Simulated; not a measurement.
Theory: DFT PBE, scalar-relativistic, plane waves, PAW. All cells share a 420 eV cutoff and Γ-centred k meshes spaced at most about 0.3 Å⁻¹ (about 0.25 or finer for metals, 2π included). No spin polarisation.

These are static total energies at zero pressure.

Two relaxed structures of Sc5Mo:

A.

```
Sc Mo
1.0
     3.23740    0.00000    0.00000
     0.00000    3.23740    0.00000
     0.00000    0.00000   26.19569
Sc Mo
10 2
Direct
  0.00000 0.50000 0.09453
  0.50000 0.00000 0.19008
  0.50000 0.00000 0.90547
  0.00000 0.50000 0.80992
  0.50000 0.00000 0.72295
  0.00000 0.50000 0.63367
  0.50000 0.00000 0.54445
  0.00000 0.50000 0.27705
  0.50000 0.00000 0.36633
  0.00000 0.50000 0.45555
  0.50000 0.00000 0.02648
  0.00000 0.50000 0.97352
```

B.

```
Sc Mo
1.0
     5.55840    0.00000    0.00000
    -2.77920    4.81372    0.00000
     0.00000    0.00000    4.94672
Sc Mo
5 1
Direct
  0.00000 0.68682 0.00000
  0.68682 0.00000 0.00000
  0.31318 0.31318 0.00000
  0.66667 0.33333 0.50000
  0.33333 0.66667 0.50000
  0.00000 0.00000 0.50000
```

Question: Which form is favoured at zero pressure, and by what margin per atom?

Answer: A is lower, by 56 meV/atom. A has space group P4/nmm (No. 129), 22.9 Å³/atom and no gap on its mesh; B has Sc and Mo ordered on hcp sites, space group P-62m (No. 189), 22.1 Å³/atom and no gap. Counting all near atoms (those within 1.25 times the shortest distance at each site; a slash parts the counts of unlike sites), A has Sc 12/13, Mo 13 and B has Sc 12, Mo 12. The lower one is the more open, so pressure narrows the difference. Even the lower one lies +0.04 eV/atom against the reference forms of the elements (uncorrected), so neither is stable at this level. In A, Sc on its first site has 4 Mo at 2.90 Å, 1 Mo at 3.17 Å and 8 Sc at 3.24–3.39 Å; around Sc on its second site lie 12 Sc at 3.23–3.39 Å; Mo has 4 Mo at 2.68 Å, 4 Sc at 2.90 Å, 1 Sc at 3.17 Å and 4 Mo at 3.24 Å; 3 more sites not described. In B, Sc on a site of symmetry m2m has 6 Sc at 3.02–3.13 Å, 2 Mo at 3.02 Å and 4 Sc at 3.31 Å; Sc on a site of symmetry -6 is surrounded by 9 Sc at 3.13–3.21 Å and 3 Mo at 3.21 Å; around Mo lie 6 Sc at 3.02 Å and 6 Sc at 3.21 Å. Both come from invented guesses.

Cells relaxed within their symmetry can be saddle points.
